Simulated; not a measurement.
An input:

```yaml
crystal:
  lattice:
    - [0.0, 2.7887688742, 2.7887688742]
    - [2.7887688742, 0.0, 2.7887688742]
    - [2.7887688742, 2.7887688742, 0.0]
  atoms:
    - { symbol: Pd, position: [0.125, 0.125, 0.125], spin: 0.52 }
    - { symbol: Pd, position: [0.875, 0.875, 0.875], spin: 0.52 }
hamiltonian:
  xc: r2scan
  pseudopotentials:
    kind: paw
    paw:
      Pd: "pseudopotentials/Pd.paw"
basis:
  ecutwfc: 500
  fft_grid_basis: typed
kpoints:
  mp_grid: { grid: [11, 11, 11], shift: [0, 0, 0] }
magnetization:
  spin_polarized: true
scf:
  occupations: { method: fermi_dirac, width: 0.05 }
  lower_state_search: "off"
output:
  stress: true
```

and its output:

```
Engine: dft, x86_64-unknown-linux-gnu
Pseudopotentials: kind: paw
Pseudopotential: Pd, paw, valence charge 18, recommended cutoff 500 eV (meta_gga) 
Functional definition: r2SCAN
  parameter k0 = 0.174
  parameter k1 = 0.065
  parameter a1 = 4.9479
  exchange = r2scan_x(k0 = k0, k1 = k1, a1 = a1)
  correlation = r2scan_c
Crystal: 2 atoms, lattice volume = 43.378 Å³
Basis set: ecut = 500 eV, 1067 PW (Γ), exchange–correlation on 120×120×120 points (64 copies of the dense FFT grid, shifted against one another)
Bands: 23, of which v1, the nominal top of the filled ones, is band 18 counted from 1 (17 counted from 0)
Symmetry: 48 space group operations
Space group: Fd-3m (ITA 227), of the structure as read, at distance tolerance 3.5e-5 Å
Magnetic group: BNS 227.128 (UNI 1630), of the structure as read, at distance tolerance 3.5e-5 Å
k-points: 56 of 1331
Non-local potential: Pd, projectors of the file, l = 0: 2, l = 1: 2, l = 2: 2, l = 3: 1
PAW form: soft (Blöchl's): semilocal exchange-correlation on the pseudo side does not see the compensation charge
PAW frozen core: Pd, regenerated for the run's functional (the file was generated under x = pbe(κ = 0.804, μ = 0.2195149727645171), c = pbe(β = 0.06672455060314922))
PAW one-centre angular grid: Pd, 590 points (default); XC on 160 Gauss nodes
Initial density: superposition of atomic densities (chi_scale 0.1, normalization cell)
Starting moments: Σ|m| = 1.04 μB on 2 of 2 sites
Initial wavefunctions: pseudopotential atomic-orbital guess
Functional: x = r2scan, c = r2scan; τ floored in thin density (d = 2e-4 eV/Å³)
SCF iter   1: F=-13965.250002 eV  HF=-13970.428001 eV  |F-HF|=5.18e0  |Δ(HF+E_count)|=         —  Δρ=6.07e-2 (↑5.35e-2 ↓6.07e-2)  dr2=6.88e0  dr2_τ=3.27e-2  dr2_m=1.02e-2  M=1.159 μB ∫|m|=1.165 μB  β_m=1.00  ethr=3.10e-3  ⟨swp⟩=5.8  Hψ=11090  notcnv=0
SCF iter   2: F=-13968.095091 eV  HF=-13969.352168 eV  |F-HF|=1.26e0  |Δ(HF+E_count)|=    1.08e0  Δρ=3.27e-2 (↑2.57e-2 ↓3.27e-2)  dr2=1.95e0  dr2_τ=1.95e-2  dr2_m=5.54e-3  M=1.227 μB ∫|m|=1.277 μB  β_m=1.00  ethr=3.10e-3  ⟨swp⟩=2.4  Hψ=5746  notcnv=0  defer=4  κ⁻¹=1.0e0(r=1)
SCF iter   3: F=-13969.024718 eV  HF=-13968.994787 eV  |F-HF|=2.99e-2  |Δ(HF+E_count)|=   3.57e-1  Δρ=9.62e-3 (↑9.62e-3 ↓9.60e-3)  dr2=9.80e-2  dr2_τ=8.57e-3  dr2_m=2.59e-3  M=1.121 μB ∫|m|=1.187 μB  β_m=0.30  ethr=3.10e-3  ⟨swp⟩=2.7  Hψ=4902  notcnv=0  defer=4  κ⁻¹=3.2e-3(r=2)
SCF iter   4: F=-13969.027911 eV  HF=-13969.036638 eV  |F-HF|=8.73e-3  |Δ(HF+E_count)|=   4.19e-2  Δρ=6.06e-3 (↑2.03e-3 ↓6.06e-3)  dr2=2.14e-2  dr2_τ=5.68e-4  dr2_m=4.00e-3  M=1.068 μB ∫|m|=1.136 μB  β_m=0.30  ethr=2.72e-4  ⟨swp⟩=3.9  Hψ=6120  notcnv=0  defer=5  κ⁻¹=5.9e-5(r=3)
SCF iter   5: F=-13969.037223 eV  HF=-13969.035225 eV  |F-HF|=2.00e-3  |Δ(HF+E_count)|=   1.41e-3  Δρ=3.11e-3 (↑1.38e-3 ↓3.11e-3)  dr2=3.95e-3  dr2_τ=1.09e-4  dr2_m=1.36e-3  M=1.083 μB ∫|m|=1.149 μB  β_m=1.00  ethr=5.94e-5  ⟨swp⟩=1.0  Hψ=3051  notcnv=0  defer=5  κ⁻¹=2.9e-6(r=4)
SCF iter   6: F=-13969.036481 eV  HF=-13969.039627 eV  |F-HF|=3.15e-3  |Δ(HF+E_count)|=   4.40e-3  Δρ=1.59e-3 (↑1.29e-3 ↓1.59e-3)  dr2=4.51e-3  dr2_τ=2.25e-5  dr2_m=3.14e-5  M=1.071 μB ∫|m|=1.140 μB  β_m=0.30  ethr=1.10e-5  ⟨swp⟩=1.3  Hψ=3315  notcnv=0  defer=5  κ⁻¹=4.4e-7(r=5)
SCF iter   7: F=-13969.038858 eV  HF=-13969.038787 eV  |F-HF|=7.10e-5  |Δ(HF+E_count)|=   8.40e-4  Δρ=3.44e-4 (↑3.44e-4 ↓2.49e-4)  dr2=9.99e-5  dr2_τ=1.49e-5  dr2_m=1.80e-5  M=1.081 μB ∫|m|=1.150 μB  β_m=1.00  ethr=1.10e-5  ⟨swp⟩=2.7  Hψ=4204  notcnv=0  defer=5  κ⁻¹=2.9e-8(r=6)
SCF iter   8: F=-13969.038832 eV  HF=-13969.038874 eV  |F-HF|=4.22e-5  |Δ(HF+E_count)|=   8.76e-5  Δρ=3.14e-4 (↑3.14e-4 ↓2.51e-4)  dr2=1.54e-4  dr2_τ=8.69e-7  dr2_m=1.52e-6  M=1.082 μB ∫|m|=1.151 μB  β_m=1.00  ethr=2.78e-7  ⟨swp⟩=2.0  Hψ=4129  notcnv=0  defer=5  κ⁻¹=1.8e-9(r=7)
SCF iter   9: F=-13969.038919 eV  HF=-13969.038876 eV  |F-HF|=4.40e-5  |Δ(HF+E_count)|=   1.19e-6  Δρ=1.48e-4 (↑5.54e-5 ↓1.48e-4)  dr2=4.73e-6  dr2_τ=1.04e-6  dr2_m=3.60e-6  M=1.084 μB ∫|m|=1.154 μB  β_m=1.00  ethr=2.78e-7  ⟨swp⟩=2.0  Hψ=3725  notcnv=0  defer=5  κ⁻¹=1.1e-10(r=8)
SCF iter  10: F=-13969.038920 eV  HF=-13969.038891 eV  |F-HF|=2.96e-5  |Δ(HF+E_count)|=   1.51e-5  Δρ=1.03e-4 (↑6.45e-5 ↓1.03e-4)  dr2=7.37e-6  dr2_τ=8.36e-8  dr2_m=2.69e-7  M=1.085 μB ∫|m|=1.155 μB  β_m=1.00  ethr=1.31e-8  ⟨swp⟩=2.1  Hψ=4235  notcnv=0  defer=5  κ⁻¹=1.7e-10(r=8)
SCF iter  11: F=-13969.038924 eV  HF=-13969.038905 eV  |F-HF|=1.92e-5  |Δ(HF+E_count)|=   1.45e-5  Δρ=1.88e-5 (↑1.38e-5 ↓1.88e-5)  dr2=2.06e-7  dr2_τ=2.57e-8  dr2_m=1.60e-8  M=1.085 μB ∫|m|=1.155 μB  β_m=1.20  ethr=1.31e-8  ⟨swp⟩=2.5  Hψ=4254  notcnv=0  defer=5
Mixer restart at iter 11: flushing history
spin-set hold released at iteration 11 (site moments contracting): the magnetisation degrees of freedom join the quasi-Newton model from the next iteration; the mixer history was flushed
SCF iter  12: F=-13969.038925 eV  HF=-13969.038915 eV  |F-HF|=1.00e-5  |Δ(HF+E_count)|=   9.51e-6  Δρ=1.12e-5 (↑1.12e-5 ↓1.12e-5)  dr2=4.37e-8  dr2_τ=1.97e-9  dr2_m=1.59e-8  M=1.085 μB ∫|m|=1.155 μB  β_m=1.20  ethr=2.78e-10  ⟨swp⟩=4.0  Hψ=8169  notcnv=0  κ⁻¹=1.0e0(r=1)
SCF iter  13: F=-13969.038925 eV  HF=-13969.038921 eV  |F-HF|=3.58e-6  |Δ(HF+E_count)|=   6.68e-6  Δρ=6.86e-6 (↑6.86e-6 ↓5.52e-6)  dr2=1.07e-8  dr2_τ=6.80e-10  dr2_m=6.35e-9  M=1.085 μB ∫|m|=1.156 μB  β_m=1.20  ethr=1.21e-10  ⟨swp⟩=4.0  Hψ=8112  notcnv=0  κ⁻¹=5.2e-2(r=2)
SCF iter  14: F=-13969.038925 eV  HF=-13969.038925 eV  |F-HF|=8.37e-8  |Δ(HF+E_count)|=   3.62e-6  Δρ=1.74e-6 (↑1.31e-6 ↓1.74e-6)  dr2=1.03e-9  dr2_τ=4.61e-11  dr2_m=5.86e-10  M=1.085 μB ∫|m|=1.156 μB  ethr=2.97e-11  ⟨swp⟩=4.0  Hψ=8246  notcnv=0
SCF 1 converged in 14 iterations: F = -13969.038925 eV  dr2 = 1.03e-9
this state was not tested for a lower state beside it, because the mixer in use, unlike msr1, does not test its closes by its own steps (another_mixer; see scf.mixing.algorithm and scf.lower_state_search)
SCF converged after 14 iterations
Magnetization: 1.0854 μB (18.5427 up, 17.4573 down)
Absolute magnetization: 1.1561 μB (∫|ρ↑−ρ↓|, with the PAW one-centre terms)
Spin contamination: 0.0108 ħ² per cell (⟨S²⟩ above its minimum at these occupations)
Per-site moments (μB) at R_I (Å): [(0.5345980716434198, 0.9962471847654679), (0.5345980716434197, 0.9962471847654679)]
Free energy (F): -13969.038925 eV
Harris-Foulkes:  -13969.038925 eV  (|F-HF|=8.37e-8)
Internal energy: -13969.011408 eV  (E = F + TS)
E sigma→0 (E₀):  -13969.025167 eV
Entropy (-TS):   -0.027517 eV (-13.758 meV/atom)
Fermi energy:    11.984181 eV
--- Per-component energies (eV) ---
  E_band       = -591.327690
  E_kinetic    = 1033.035505
  E_local      = -5200.253605  (includes V_loc(G=0)·N_el)
  E_nonlocal   = 436.717959
  E_hartree    = 2133.042802
  E_xc         = -318.868163
  E_vxc        = -462.943131  (∫ρ·V_xc dr)
  E_paw        = -7545.846302  (= ΣΔE_a)
  E_vpaw       = -698.381359  (= ΣTr[D̂ρ^β])
  E_aug_tail   = 0.000223  (compensation charges beyond the density's cutoff)
  E_vtau       = 34.409230  (kinetic-family band-sum trace: ∫τ·v_τ [+ j·A + Jᵃ·Aᵃ] dr)
  E_ewald      = -4505.935654
  E_core_change = -0.904173  (= ΣΔE_core)
  E_smearing   = -0.027517  (= −TS)
  E_closure    = 0.000000  (closes the sum)
  Σ components = -13969.038925   (vs F -13969.038925, Δ=0.00e0)
--- Stress (GPa, compression-positive) ---
        8.097294      -0.000000       0.000000
        0.000000       8.097294      -0.000000
       -0.000000       0.000000       8.097294
  P = ⅓ Tr σ = 8.0973 GPa (80.973 kbar)
```

Command:

```sh
dft run input.yaml --threads 1 --pin off --max-ram 3584MiB --backend cpu --events-out ev --progress --plain --runs-dir out
```

On 1 thread of Intel(R) Xeon(R) Platinum 8259CL CPU @ 2.50GHz (Skylake/Cascade Lake) (shared host) this took about 30 s of wall time and 30 s of CPU time.
